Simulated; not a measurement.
YHg: the change of energy above given cell and pressure with volume ratio

All results are calculated. Plane-wave density functional theory, PAW datasets, Gaussian smearing 0.05 eV: equation of state, the given cell scaled in volume with shape and atoms relaxed at each volume.

The cell before it is scaled or strained (space group Pm-3m, No. 221):
```
CELL_PARAMETERS angstrom
3.66710 0.00000 0.00000
0.00000 3.66710 0.00000
0.00000 0.00000 3.66710
ATOMIC_POSITIONS crystal
Y 0.00000 0.00000 0.00000
Hg 0.50000 0.50000 0.50000
```

Settings of every row: paw set soft_2; functional PBEsol; spin treatment none; moment partition spheres; spin axis none; wave cutoff 420 eV; k mesh 8x8x8; symmetry use detected.

Atom hubbard u: 0 on all atoms.

Limits: no spin-orbit coupling, which can matter with elements this heavy.

```csv
row,volume ratio,V (Å³/atom),energy above given cell (meV per atom),pressure (GPa)
1,0.96,23.671,9.99,3.351
2,0.98,24.164,2.42,1.582
3,1,24.657,0,0.001
4,1.02,25.151,?,?
5,1.04,25.644,8.48,-2.68
```

Question: what energy above given cell and pressure should row 4 give?

Worked fit of energy above given cell. Take u = (V_r/V)^(2/3) − 1 with V_r = 24.41 Å³ an atom, which is twice the finite (Eulerian) strain; such expansions in the strain, on which the Birch-Murnaghan equation of state is built, carry the rest volume and the bulk modulus. The shown rows have u = 0.02071, 0.00678, -0.00669, -0.03234. Least squares give energy above given cell = 0.609 + 180.9 × u + 13122.2 × u² meV per atom; a straight line predicts inner rows, each left out in turn, worse (root mean square 5.8 against 0.037 meV per atom). The rows lie off it by 0.01, -0.02, 0.01, 0.00. Its lowest point lies at u = -0.0069, or V = 24.66 Å³ an atom, and the curvature there gives the bulk modulus with shape and atoms relaxed, B = (4/9)(1 + u)² E″(u)/V = 74.7 GPa. The withheld row has u = -0.01974, so the fit gives 0.609 + 180.9 × (-0.01974) + 13122.2 × (-0.01974)² = 2.15 meV per atom.

The calculation gave 2.18 meV per atom. The fit lies 0.03 meV per atom (1.4 % of the value, 0.3 % of the column's range) below it; its largest miss of a shown row is 0.02 meV per atom.

Worked fit of pressure. Take u = (V_r/V)^(2/3) − 1 with V_r = 24.41 Å³ an atom, which is twice the finite (Eulerian) strain; such expansions in the strain, on which the Birch-Murnaghan equation of state is built, carry the rest volume and the bulk modulus. The shown rows have u = 0.02071, 0.00678, -0.00669, -0.03234. Least squares give pressure = 0.7712 + 117.577 × u + 336.12 × u² GPa; a straight line predicts inner rows, each left out in turn, worse (root mean square 0.15 against 0.0036 GPa). The rows lie off it by 0.001, -0.002, 0.001, 0.000. The pressure vanishes at u = -0.0067, or V = 24.66 Å³ an atom, and there the bulk modulus with shape and atoms relaxed is B = −V dP/dV = (2/3)(1 + u) dP/du = 74.9 GPa. The withheld row has u = -0.01974, so the fit gives 0.7712 + 117.577 × (-0.01974) + 336.12 × (-0.01974)² = -1.419 GPa.

The calculation gave -1.413 GPa. The fit lies 0.006 GPa (0.099 % of the column's range) below it; its largest miss of a shown row is 0.002 GPa.

Time and hardware: 5 of the runs behind this (PBEsol single point; inputs of 2 atoms) needed 1 to 4.3 s of wall time each (median 1 s), on 4 threads (processor not recorded). The program was a development build.
